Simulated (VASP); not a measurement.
Wanted: the native input for a VASP 6.6.1 run.

```yaml
Task: single point
Functional: PBE
Dispersion: D3(BJ)
Potentials_or_basis: VASP PAW PBE potentials, release 64 (Si, S)
Cutoff: 520 eV
k_mesh: 9 × 9 × 1
Occupations: gaussian, width 0.1 eV
Spin: no spin polarisation
Dipole_correction: yes
Further_INCAR_settings: ALGO = Normal; EDIFF = 1e-06; NBANDS = 15
```

The structure of SiS2 lies in POSCAR:

```
SiS2
1.0
    3.2165001747      0.0000000000      0.0000000000
   -1.6082500874      2.7855708626      0.0000000000
    0.0000000000      0.0000000000     32.0000000000
Si S
1 2
Direct
    0.0000000000      0.0000000000      0.5000000000
    0.3333333333      0.6666666667      0.5454643355
    0.3333333333      0.6666666667      0.4545356645
```

The cell was built by a generator and needn't be a form met in nature.

The input as run:

INCAR

```
SYSTEM = SiS2
  PREC = Accurate
  ENCUT = 520
  EDIFF = 1E-6
  ISMEAR = 0
  SIGMA = 0.1
  LREAL = .FALSE.
  LASPH = .TRUE.
  NELM = 100
  ALGO = Normal
  ISIF = 2
  LWAVE = .FALSE.
  LCHARG = .FALSE.
  LDIPOL = .TRUE.
  IDIPOL = 3
  DIPOL = 0.5 0.5 0.500
  GGA = PE
  IVDW = 12
  NBANDS = 15
```

KPOINTS

```
Automatic mesh
0
G
  9 9 1
  0 0 0
```

Potentials or basis: VASP PAW PBE potentials, release 64 (Si, S).

Launch:

```bash
$ cat potpaw_PBE.64/Si/POTCAR potpaw_PBE.64/S/POTCAR > POTCAR
$ mpirun -np 1 vasp_std > vasp.out
```

Results of the run:

- Largest force: 0.033 eV/Å
- Band gap on the k mesh: 0.24 eV, indirect (least direct gap 1.30 eV)
- Dispersion energy per atom: -0.257 eV

It took 96 s on 1 thread of AMD EPYC 7R13 Processor (Zen 3), with other jobs on the host, peak memory 0.35 GiB.
